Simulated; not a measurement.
# Cu27H5C4N slab: levels of theory

Aim: for Cu27H5C4N slab, compare levels of theory; the runs are relaxing the atoms and single point.

Computed with an electronic-structure code (DFT PBE+D3(BJ), scalar-relativistic, plane waves, PAW, and further levels as typed in the inputs, unless a step's input says otherwise).

## Step 1: Starting point

The structure is triclinic, space group P1 (No. 1). Conventional cell: a = 7.669 Å, b = 7.669 Å, c = 22.174 Å, α = 90.00°, β = 90.00°, γ = 120.00°. Cu (site symmetry 1) has 9 Cu at 2.56 Å as nearest neighbours. Only part of the 37 independent sites is listed.

Structure file:

```
CELL_PARAMETERS angstrom
7.66857 0.00000 0.00000
3.83429 6.64118 0.00000
0.00000 0.00000 22.17424
ATOMIC_POSITIONS crystal
Cu 0.11111 0.11111 0.40588
Cu 0.44444 0.11111 0.40588
Cu 0.77778 0.11111 0.40588
Cu 0.11111 0.44444 0.40588
Cu 0.44444 0.44444 0.40588
Cu 0.77778 0.44444 0.40588
Cu 0.11111 0.77778 0.40588
Cu 0.44444 0.77778 0.40588
Cu 0.77778 0.77778 0.40588
Cu 0.88889 0.22222 0.50000
Cu 0.22222 0.22222 0.50000
Cu 0.55556 0.22222 0.50000
Cu 0.88889 0.55556 0.50000
Cu 0.22222 0.55556 0.50000
Cu 0.55556 0.55556 0.50000
Cu 0.88889 0.88889 0.50000
Cu 0.22222 0.88889 0.50000
Cu 0.55556 0.88889 0.50000
Cu 0.00000 0.00000 0.59412
Cu 0.33333 0.00000 0.59412
Cu 0.66667 0.00000 0.59412
Cu 0.00000 0.33333 0.59412
Cu 0.33333 0.33333 0.59412
Cu 0.66667 0.33333 0.59412
Cu 0.00000 0.66667 0.59412
Cu 0.33333 0.66667 0.59412
Cu 0.66667 0.66667 0.59412
N 0.62191 0.38964 0.71138
C 0.40890 0.51553 0.71138
C 0.32178 0.38964 0.71138
C 0.48096 0.18593 0.71138
C 0.66644 0.18593 0.71138
H 0.73073 0.43989 0.71363
H 0.32759 0.67815 0.71363
H 0.16272 0.43989 0.71363
H 0.46396 0.05437 0.71363
H 0.81501 0.05437 0.71363
```

## Step 2: Relaxing the atoms: Cu27H5C4N slab, no spin

The input, input.yaml:

```yaml
crystal:
  lattice:
    - [7.668573042, 0.0, 0.0]
    - [3.834286521, 6.6411790651, 0.0]
    - [0.0, 0.0, 22.1742424462]
  atoms:
    - { symbol: Cu, position: [0.1111111111, 0.1111111111, 0.4058763235] }
    - { symbol: Cu, position: [0.4444444444, 0.1111111111, 0.4058763235] }
    - { symbol: Cu, position: [0.7777777778, 0.1111111111, 0.4058763235] }
    - { symbol: Cu, position: [0.1111111111, 0.4444444444, 0.4058763235] }
    - { symbol: Cu, position: [0.4444444444, 0.4444444444, 0.4058763235] }
    - { symbol: Cu, position: [0.7777777778, 0.4444444444, 0.4058763235] }
    - { symbol: Cu, position: [0.1111111111, 0.7777777778, 0.4058763235] }
    - { symbol: Cu, position: [0.4444444444, 0.7777777778, 0.4058763235] }
    - { symbol: Cu, position: [0.7777777778, 0.7777777778, 0.4058763235] }
    - { symbol: Cu, position: [-0.1111111111, 0.2222222222, 0.5] }
    - { symbol: Cu, position: [0.2222222222, 0.2222222222, 0.5] }
    - { symbol: Cu, position: [0.5555555556, 0.2222222222, 0.5] }
    - { symbol: Cu, position: [-0.1111111111, 0.5555555556, 0.5] }
    - { symbol: Cu, position: [0.2222222222, 0.5555555556, 0.5] }
    - { symbol: Cu, position: [0.5555555556, 0.5555555556, 0.5] }
    - { symbol: Cu, position: [-0.1111111111, 0.8888888889, 0.5] }
    - { symbol: Cu, position: [0.2222222222, 0.8888888889, 0.5] }
    - { symbol: Cu, position: [0.5555555556, 0.8888888889, 0.5] }
    - { symbol: Cu, position: [0.0, 0.0, 0.5941236765] }
    - { symbol: Cu, position: [0.3333333333, 0.0, 0.5941236765] }
    - { symbol: Cu, position: [0.6666666667, 0.0, 0.5941236765] }
    - { symbol: Cu, position: [0.0, 0.3333333333, 0.5941236765] }
    - { symbol: Cu, position: [0.3333333333, 0.3333333333, 0.5941236765] }
    - { symbol: Cu, position: [0.6666666667, 0.3333333333, 0.5941236765] }
    - { symbol: Cu, position: [0.0, 0.6666666667, 0.5941236765] }
    - { symbol: Cu, position: [0.3333333333, 0.6666666667, 0.5941236765] }
    - { symbol: Cu, position: [0.6666666667, 0.6666666667, 0.5941236765] }
    - { symbol: "N", position: [0.6219132967, 0.3896351676, 0.7113768366] }
    - { symbol: C, position: [0.4089017185, 0.5155298963, 0.7113768366] }
    - { symbol: C, position: [0.321784869, 0.3896351676, 0.7113768366] }
    - { symbol: C, position: [0.4809552733, 0.1859332175, 0.7113768366] }
    - { symbol: C, position: [0.6664448425, 0.1859332175, 0.7113768366] }
    - { symbol: H, position: [0.7307284706, 0.4398880445, 0.7136317051] }
    - { symbol: H, position: [0.3275908557, 0.678151622, 0.7136317051] }
    - { symbol: H, position: [0.1627168182, 0.4398880445, 0.7136317051] }
    - { symbol: H, position: [0.4639566742, 0.0543694778, 0.7136317051] }
    - { symbol: H, position: [0.8150071813, 0.0543694778, 0.7136317051] }
scf:
  occupations: { method: gaussian, width: 0.1 }
output:
  forces: true
  write_density: true
  write_potential: true
  elf: true
  volumetric_format: npy
hamiltonian:
  xc: pbe
  dispersion: d3bj
kpoints:
  mp_grid: { grid: [4, 4, 1] }
efield:
  axis: 3
  dipole_correction: true
relax:
  f_tol: 0.01
  max_steps: 70
  constraints: [{ sites: [0, 1, 2, 3, 4, 5, 6, 7, 8] }]
  escape_saddle: false
```

On the command line:

```sh
dft run input.yaml --threads 8 --pin off --max-ram 15360MiB --backend cpu --events-out ev --progress --plain --runs-dir out
```

What it wrote:

```text
Warning: RAYON_NUM_THREADS=8 ignored (pool sized by the plan → 8); use --threads N
Engine: dft, x86_64-unknown-linux-gnu
Pseudopotentials: kind: paw
Pseudopotential: Cu, paw, valence charge 19, recommended cutoff 420 eV (normal), Cu.paw
Pseudopotential: N, paw, valence charge 5, recommended cutoff 420 eV (normal), N.paw
Pseudopotential: C, paw, valence charge 4, recommended cutoff 420 eV (normal), C.paw
Pseudopotential: H, paw, valence charge 1, recommended cutoff 420 eV (normal), H.paw
Functional definition: PBE
  parameter kappa = 0.804
  parameter beta = 0.06672455060314922
  exchange = pbe_x(kappa = kappa, mu = beta*pi^2/3)
  correlation = pbe_c(beta = beta)
Crystal: 37 atoms, lattice volume = 1129.298 Å³
Basis set: ecut = 420 eV, 22005 PW (Γ), exchange–correlation on 108×108×300 points (8 copies of the dense FFT grid, shifted against one another)
Bands: 324, of which v1, the nominal top of the filled ones, is band 270 counted from 1 (269 counted from 0)
Symmetry: 1 space group operations
Space group: P1 (ITA 1), of the structure as read, at distance tolerance 1.0e-4 Å
k-points: 10 of 16 (time reversal used)
Non-local potential: Cu, projectors of the file, l = 0: 3, l = 1: 2, l = 2: 3, l = 3: 1
Non-local potential: N, projectors of the file, l = 0: 2, l = 1: 2, l = 2: 1
Non-local potential: C, projectors of the file, l = 0: 2, l = 1: 2, l = 2: 1
Non-local potential: H, projectors of the file, l = 0: 2, l = 1: 1
PAW form: soft (Blöchl's): semilocal exchange-correlation on the pseudo side does not see the compensation charge
PAW one-centre angular grid: Cu, 590 points (default); XC on 64 Gauss nodes
PAW one-centre angular grid: N, 110 points (default); XC on 64 Gauss nodes
PAW one-centre angular grid: C, 110 points (default); XC on 64 Gauss nodes
PAW one-centre angular grid: H, 110 points (default); XC on 64 Gauss nodes
Initial density: superposition of atomic densities (neutral atoms: chi_scale 0, normalization atom), corrected by the library's trained network
Initial wavefunctions: pseudopotential atomic-orbital guess
Functional: x = pbe(κ = 0.804, μ = 0.2195149727645171), c = pbe(β = 0.06672455060314922)
SCF iter   1: F=—  HF=-180349.291654 eV  |F-HF|=—  |Δ(HF+E_count)|=         —  Δρ=3.68e-3  dr2=1.03e0  ethr=1.77e-3  p=0.429 e·Å  D=6.87e-2 V/Å  ΔV_dip=-1.52 eV  dr2_dipole=2.90e-1  V_vac-E_F(+/−)=3.38/4.90 eV  ⟨swp⟩=6.6  Hψ=12986  notcnv=0  defer=249
efield: sawtooth ramp at fractional position 0.0098 (placed from the atoms, in the widest stretch of the axis that holds none; the zero of the levels goes with the place), width 0.1000; the density the first Hamiltonian is built on has a dipole p = 0.429 e·Å; the dipole correction subtracts the counter field D = 6.87e-2 V/Å, which shifts the + side's vacuum level by -1.52 eV against the − side's; the planar-averaged density in the ramp window peaks in size at 7.7e-5 e/Å³
preconditioner: auto → LDOS  [metal: Δε(μ)=0.001 eV  Ē_g=7.852 eV  σ=0.100 eV  W_gap=0.01  n_scr=250 (ndim 8)  ℏωp=19.9 eV  f_vac=0.610  D(μ)=28.11/eV (n_scr^D=188)  β→1.0]
SCF iter   2: F=—  HF=-180349.285137 eV  |F-HF|=—  |Δ(HF+E_count)|=   6.52e-3  Δρ=5.58e-3  dr2=3.72e-1  ethr=1.92e-4  p=0.427 e·Å  D=6.84e-2 V/Å  ΔV_dip=-1.52 eV  dr2_dipole=4.17e-2  V_vac-E_F(+/−)=3.31/4.83 eV  ⟨swp⟩=2.0  Hψ=5405  notcnv=0  defer=458
SCF iter   3: F=—  HF=-180349.273807 eV  |F-HF|=—  |Δ(HF+E_count)|=   1.13e-2  Δρ=3.72e-3  dr2=1.76e-1  ethr=6.90e-5  p=0.415 e·Å  D=6.64e-2 V/Å  ΔV_dip=-1.47 eV  dr2_dipole=2.94e-2  V_vac-E_F(+/−)=3.32/4.80 eV  ⟨swp⟩=2.0  Hψ=4903  notcnv=0  defer=458
SCF iter   4: F=—  HF=-180349.251761 eV  |F-HF|=—  |Δ(HF+E_count)|=   2.20e-2  Δρ=2.31e-3  dr2=8.32e-2  ethr=3.27e-5  p=0.407 e·Å  D=6.53e-2 V/Å  ΔV_dip=-1.45 eV  dr2_dipole=1.22e-2  V_vac-E_F(+/−)=3.35/4.80 eV  ⟨swp⟩=2.0  Hψ=4916  notcnv=0  defer=458
[... 67 lines left out ...]
  atom  18  Cu     0.00006328    -0.00012027     0.00032968
  atom  19  Cu    -0.00011627     0.00020139    -0.00030170
  atom  20  Cu     0.00001707     0.00057325     0.00064637
  atom  21  Cu    -0.00038560     0.00016112     0.00003263
  atom  22  Cu     0.00065330    -0.00005136     0.00055857
  atom  23  Cu     0.00082719    -0.00009366    -0.00042680
  atom  24  Cu    -0.00069591     0.00014662     0.00014420
  atom  25  Cu     0.00046605    -0.00065588     0.00018413
  atom  26  Cu    -0.00020058    -0.00049393     0.00013686
  atom  27  Cu    -0.00023649     0.00013632    -0.00029671
  atom  28  N      0.00102665     0.00029124    -0.00123142
  atom  29  C     -0.00085164    -0.00092999     0.00228897
  atom  30  C      0.00053755     0.00091871    -0.00307796
  atom  31  C      0.00062418    -0.00148711     0.00295587
  atom  32  C      0.00069023     0.00153323    -0.00133472
  atom  33  H     -0.00024389    -0.00042817     0.00030608
  atom  34  H     -0.00062517     0.00108344     0.00095089
  atom  35  H     -0.00017764    -0.00017661    -0.00084148
  atom  36  H      0.00007583    -0.00067008     0.00073036
  atom  37  H      0.00023072    -0.00054644    -0.00024024
  max |Σ_I F_I| component: 1.57e-4 eV/Å
--- Band table (eV; the first three rows and the last of 10) ---
[... 4 lines left out ...]
--- Relaxed structure (27 steps of the walk, 27 accepted, 0 SCFs on fresh bases) ---
  F+E_penalty+E_count = -180349.76680282 eV   max|allowed force component| = 3.078e-3 eV/Å
  atoms:
    - { symbol: Cu, position: [0.11111111110000002, 0.1111111111, 0.4058763235] }
    - { symbol: Cu, position: [0.44444444439999997, 0.1111111111, 0.4058763235] }
    - { symbol: Cu, position: [0.7777777777999999, 0.1111111111, 0.4058763235] }
    - { symbol: Cu, position: [0.11111111110000002, 0.4444444444, 0.4058763235] }
    - { symbol: Cu, position: [0.4444444444000001, 0.4444444444, 0.4058763235] }
    - { symbol: Cu, position: [0.7777777778, 0.4444444444, 0.4058763235] }
    - { symbol: Cu, position: [0.11111111109999994, 0.7777777778000001, 0.4058763235] }
    - { symbol: Cu, position: [0.44444444439999986, 0.7777777778000001, 0.4058763235] }
    - { symbol: Cu, position: [0.7777777778, 0.7777777778000001, 0.4058763235] }
    - { symbol: Cu, position: [-0.11035430284783564, 0.22154985345111852, 0.4970088179071642] }
    - { symbol: Cu, position: [0.2226854641348398, 0.22272784920818053, 0.498038810955769] }
    - { symbol: Cu, position: [0.5546956622065136, 0.22152609088988567, 0.49872475347315626] }
    - { symbol: Cu, position: [-0.11107743080445931, 0.5555684282614345, 0.4976254673710853] }
    - { symbol: Cu, position: [0.22289329099004823, 0.5545826196119331, 0.49790862790022383] }
    - { symbol: Cu, position: [0.5548824371346642, 0.556302367400968, 0.49701794000293925] }
    - { symbol: Cu, position: [-0.11215846183666606, 0.8896448522313884, 0.49789705710285304] }
    - { symbol: Cu, position: [0.22205519680906305, 0.8887382108986395, 0.4972123370392967] }
    - { symbol: Cu, position: [0.5559490817605499, 0.8893701927430809, 0.49800534351092235] }
    - { symbol: Cu, position: [0.0009405250315573435, -7.479141111820827e-5, 0.5891423278216908] }
    - { symbol: Cu, position: [0.3320694912212837, -0.0012385024422921227, 0.588879375434644] }
    - { symbol: Cu, position: [0.6681029553905731, -0.00238361478008489, 0.590966143400538] }
    - { symbol: Cu, position: [-0.0013841485600146475, 0.3337594099113149, 0.589536378803632] }
    - { symbol: Cu, position: [0.3307326927535229, 0.3351138795709402, 0.5910547079650276] }
    - { symbol: Cu, position: [0.6688128783383283, 0.3354324709820211, 0.58718841186585] }
    - { symbol: Cu, position: [-0.0005893389105982028, 0.6664915613847121, 0.5893108021431424] }
    - { symbol: Cu, position: [0.3332498375100018, 0.667641681994332, 0.5891070506674612] }
    - { symbol: Cu, position: [0.6671998541081157, 0.6652885160558307, 0.589529437696664] }
    - { symbol: N, position: [0.6390813270327187, 0.2850862830950273, 0.7161175646814525] }
    - { symbol: C, position: [0.43220940121878904, 0.38830758596623194, 0.7137213361815706] }
    - { symbol: C, position: [0.36898921415699065, 0.24712273739408216, 0.7120998305179187] }
    - { symbol: C, position: [0.5458964652095141, 0.052183186759203505, 0.7121034131353827] }
    - { symbol: C, position: [0.7110353815793207, 0.08093278144229764, 0.7136032222587404] }
    - { symbol: H, position: [0.7255025699140629, 0.34958085258726707, 0.7092615806159862] }
    - { symbol: H, position: [0.34712688135066644, 0.5514091346327644, 0.7143171940230522] }
    - { symbol: H, position: [0.21402249606442997, 0.28022596630286056, 0.712841159018735] }
    - { symbol: H, position: [0.5516853534664016, -0.09200187402439165, 0.7125774813888641] }
    - { symbol: H, position: [0.8710936798555518, -0.02624534094639776, 0.7145116489418961] }
```

Run time: 21 min. Hardware: 8 threads of Intel Xeon Platinum 8259CL at 2.50GHz (Skylake/Cascade Lake), shared host; peak memory 12 GiB.

Step by step:

| step | E - E(step 1) (eV/cell) | largest force component (eV/Å) |
| --- | --- | --- |
| 1 | 0.0000 | 2.1935 |
| 2 | -0.3623 | 1.0858 |
| 3 | -0.4599 | 0.4126 |
| 4 | -0.4786 | 0.1969 |
| 5 | -0.4860 | 0.1068 |
| 6 | -0.4921 | 0.0642 |
| 7 | -0.5011 | 0.1086 |
| 8 | -0.5094 | 0.1272 |
| 9 | -0.5155 | 0.1514 |
| 10 | -0.5176 | 0.1084 |
| 11 | -0.5190 | 0.0198 |
| 12 | -0.5194 | 0.0200 |
| 13 | -0.5196 | 0.0129 |
| 14 | -0.5196 | 0.0109 |
| 15 | -0.5197 | 0.0069 |
| 16 | -0.5198 | 0.0093 |
| 17 | -0.5199 | 0.0161 |
| 18 | -0.5200 | 0.0172 |
| 19 | -0.5200 | 0.0181 |
| 20 | -0.5201 | 0.0209 |
| 21 | -0.5202 | 0.0180 |
| 22 | -0.5203 | 0.0301 |
| 23 | -0.5204 | 0.0218 |
| 24 | -0.5205 | 0.0138 |
| 25 | -0.5205 | 0.0146 |
| 26 | -0.5206 | 0.0062 |
| 27 | -0.5206 | 0.0031 |

Step 1 is the start.

The cell repeats along c, and a dipole correction in the vacuum removes the field between the copies.

Atoms 1, 2, 3, 4, 5, 6, 7, 8, 9 (counted from 1; the input counts from 0) are held at their places.

Density in a lattice plane of the grid's cell (edges 7.67 and 7.67 Å, at 0.712 of the third edge), which holds N and C and H.

Ten even steps from '0' (-0.01 e/Å³) to '9' (3.64 e/Å³):
```
000000000000254211112310
000000000000143100000000
000000000000001000000000
000000000000000000000000
000000000000000000000000
000000000000000000000000
000000000000000000000000
000000011000000000000000
000000014310000000000000
000000013531000000000000
000000002453100000000000
000000012454322221000000
000011123555556655300000
000014444554348996310000
000002455553114896200000
000000123453111475200000
000000001245322354210000
000000000014544554420000
000000000002445555542100
000000000001354332345310
```
Columns run along the first of these edges and rows up along the second, over one cell in 24 and 20 even steps from the bottom left corner. Atoms in the plane (fractional): N at (0.64, 0.29), C at (0.43, 0.39), C at (0.37, 0.25), C at (0.55, 0.05), C at (0.71, 0.08), H at (0.73, 0.35), H at (0.35, 0.55), H at (0.21, 0.28), H at (0.55, 0.91), H at (0.87, 0.97).

ELF in the same plane.

Ten even steps from '0' (0.00) to '9' (1.00):
```
600000000059999744479999
710000000039999951127999
400000000004999982001577
000000000000279972000011
000000000000001221000000
000001332000000000000000
000005899620000000000000
000005999982000000000000
000002799995000000000000
000000379997200110000000
001210136776422477300000
015774346401665799951000
016999757852686699994000
005999973686576148996100
001799993045225435764100
000279986356312788521000
000014555689744567620000
000000001368537830364200
000000000135303882389972
100000000147874686699998
```
Columns run along the first of these edges and rows up along the second, over one cell in 24 and 20 even steps from the bottom left corner. Atoms in the plane (fractional): N at (0.64, 0.29), C at (0.43, 0.39), C at (0.37, 0.25), C at (0.55, 0.05), C at (0.71, 0.08), H at (0.73, 0.35), H at (0.35, 0.55), H at (0.21, 0.28), H at (0.55, 0.91), H at (0.87, 0.97).

Both are smooth fields of the valence electrons: close to the nuclei they are not physical.

The highest ELF values outside the cores: 1.00 at H; 0.93 on the C–C line, 0.7 Å from C; 0.91 on the N–C line, 0.7 Å from N.

## Step 3: Single point: PBE

It takes the final geometry of step 2.

The input, input.yaml:

```yaml
crystal:
  lattice:
    - [7.668573042, 0.0, 0.0]
    - [3.834286521, 6.6411790651, 0.0]
    - [0.0, 0.0, 22.1742424462]
  atoms:
    - { symbol: Cu, position: [0.1111111111, 0.1111111111, 0.4058763235] }
    - { symbol: Cu, position: [0.4444444444, 0.1111111111, 0.4058763235] }
    - { symbol: Cu, position: [0.7777777778, 0.1111111111, 0.4058763235] }
    - { symbol: Cu, position: [0.1111111111, 0.4444444444, 0.4058763235] }
    - { symbol: Cu, position: [0.4444444444, 0.4444444444, 0.4058763235] }
    - { symbol: Cu, position: [0.7777777778, 0.4444444444, 0.4058763235] }
    - { symbol: Cu, position: [0.1111111111, 0.7777777778, 0.4058763235] }
    - { symbol: Cu, position: [0.4444444444, 0.7777777778, 0.4058763235] }
    - { symbol: Cu, position: [0.7777777778, 0.7777777778, 0.4058763235] }
    - { symbol: Cu, position: [-0.1103543028, 0.2215498535, 0.4970088179] }
    - { symbol: Cu, position: [0.2226854641, 0.2227278492, 0.498038811] }
    - { symbol: Cu, position: [0.5546956622, 0.2215260909, 0.4987247535] }
    - { symbol: Cu, position: [-0.1110774308, 0.5555684283, 0.4976254674] }
    - { symbol: Cu, position: [0.222893291, 0.5545826196, 0.4979086279] }
    - { symbol: Cu, position: [0.5548824371, 0.5563023674, 0.49701794] }
    - { symbol: Cu, position: [-0.1121584618, 0.8896448522, 0.4978970571] }
    - { symbol: Cu, position: [0.2220551968, 0.8887382109, 0.497212337] }
    - { symbol: Cu, position: [0.5559490818, 0.8893701927, 0.4980053435] }
    - { symbol: Cu, position: [0.000940525, -7.47914e-05, 0.5891423278] }
    - { symbol: Cu, position: [0.3320694912, -0.0012385024, 0.5888793754] }
    - { symbol: Cu, position: [0.6681029554, -0.0023836148, 0.5909661434] }
    - { symbol: Cu, position: [-0.0013841486, 0.3337594099, 0.5895363788] }
    - { symbol: Cu, position: [0.3307326928, 0.3351138796, 0.591054708] }
    - { symbol: Cu, position: [0.6688128783, 0.335432471, 0.5871884119] }
    - { symbol: Cu, position: [-0.0005893389, 0.6664915614, 0.5893108021] }
    - { symbol: Cu, position: [0.3332498375, 0.667641682, 0.5891070507] }
    - { symbol: Cu, position: [0.6671998541, 0.6652885161, 0.5895294377] }
    - { symbol: "N", position: [0.639081327, 0.2850862831, 0.7161175647] }
    - { symbol: C, position: [0.4322094012, 0.388307586, 0.7137213362] }
    - { symbol: C, position: [0.3689892142, 0.2471227374, 0.7120998305] }
    - { symbol: C, position: [0.5458964652, 0.0521831868, 0.7121034131] }
    - { symbol: C, position: [0.7110353816, 0.0809327814, 0.7136032223] }
    - { symbol: H, position: [0.7255025699, 0.3495808526, 0.7092615806] }
    - { symbol: H, position: [0.3471268814, 0.5514091346, 0.714317194] }
    - { symbol: H, position: [0.2140224961, 0.2802259663, 0.712841159] }
    - { symbol: H, position: [0.5516853535, -0.092001874, 0.7125774814] }
    - { symbol: H, position: [0.8710936799, -0.0262453409, 0.7145116489] }
scf:
  occupations: { method: gaussian, width: 0.1 }
output:
  forces: true
hamiltonian:
  xc: pbe
kpoints:
  mp_grid: { grid: [4, 4, 1] }
efield:
  axis: 3
  dipole_correction: true
```

On the command line:

```sh
dft run input.yaml --threads 8 --pin off --max-ram 15360MiB --backend cpu --events-out ev --progress --plain --runs-dir out
```

What it wrote (excerpt; [...] marks lines left out):

```text
[...]
SCF converged after 15 iterations
Free energy (F): -180338.237445 eV
[...]
E sigma→0 (E₀):  -180338.164949 eV
Entropy (-TS):   -0.144992 eV (-3.919 meV/atom)
Fermi energy:    2.328686 eV
Dipole field:    D = 0.049578 V/Å  (p = 0.309414 e·Å, saw-weighted, corrected)
Work function:   Φ+ = 3.6645 eV   Φ− = 4.7638 eV
Levels:          The Fermi level and band energies are counted from a zero that moves with the ramp; work functions are not
[...]
--- Forces (eV/Å), atoms counted from 1 ---
  atom   1  Cu     0.01512328     0.02289374    -0.17227198
  atom   2  Cu    -0.00975547    -0.00575359    -0.10549684
  atom   3  Cu    -0.00247975    -0.00517024    -0.13055983
  atom   4  Cu     0.00153920    -0.00838065    -0.14033390
  atom   5  Cu    -0.00591676     0.00018929    -0.12932834
  atom   6  Cu     0.00059917    -0.00035578    -0.18592072
  atom   7  Cu    -0.02236429    -0.01132610    -0.12585574
  atom   8  Cu     0.02741084     0.00259410    -0.17471723
[...]
```

Wall time 61 s (8 threads of Intel Xeon Platinum 8259CL at 2.50GHz (Skylake/Cascade Lake), shared host); peak memory 10 GiB.

(Continued in part 2 of 2.)
